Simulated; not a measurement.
**LaGd3Mg12 with hamiltonian.hubbard, scf.max_iter changed**

All numbers are calculated (PBE, collinear spin, no spin-orbit coupling; PAW set soft_2, 420 eV, k-mesh 4×4×4), not measured. These are the settings of the reference run.

Cell:

```
cell
1.0
     0.0001    0.0000   -7.3984
     7.3973    0.0004   -0.0001
    -0.0004   -7.3966    0.0000
Gd La Mg
3 1 12
Direct
  0.0002 0.9999 0.9995
  0.0007 0.5001 0.4994
  0.5005 0.4998 0.9994
  0.5004 0.9999 0.4995
  0.0004 0.5000 0.9994
  0.0005 0.9999 0.4994
  0.5007 0.0000 0.9995
  0.5002 0.4999 0.4994
  0.2472 0.2530 0.2461
  0.2472 0.7468 0.7529
  0.7536 0.7466 0.2463
  0.7539 0.2533 0.7525
  0.7536 0.7465 0.7526
  0.7538 0.2533 0.2464
  0.2471 0.2530 0.7528
  0.2473 0.7468 0.2460
```

The reference run of this cell is solved again as a single point with these keys changed:

| key | reference run | changed run |
| --- | --- | --- |
| hamiltonian.hubbard | not typed | {sites: [{species: Gd, l: g, u_eff: 4.0}]} |
| scf.max_iter | not typed | 50 |

Q: How does the changed run end?

A: It is refused before the calculation starts. Message: Error: YAML parse error: error: line 29 column 12: hamiltonian.hubbard: unknown variant `g`, expected one of `s`, `p`, `d`, `f`
  --> <input>:29:12
   |
27 | hamiltonian:
28 |   xc: pbe
29 |   hubbard: { sites: [{ species: Gd, l: g, u_eff: 4.0 }] }
   |            ^ hamiltonian.hubbard: unknown variant `g`, expected one of `s`, `p`, `d`, `f`
30 | scf:
31 |   occupations: { method: gaussian, width:
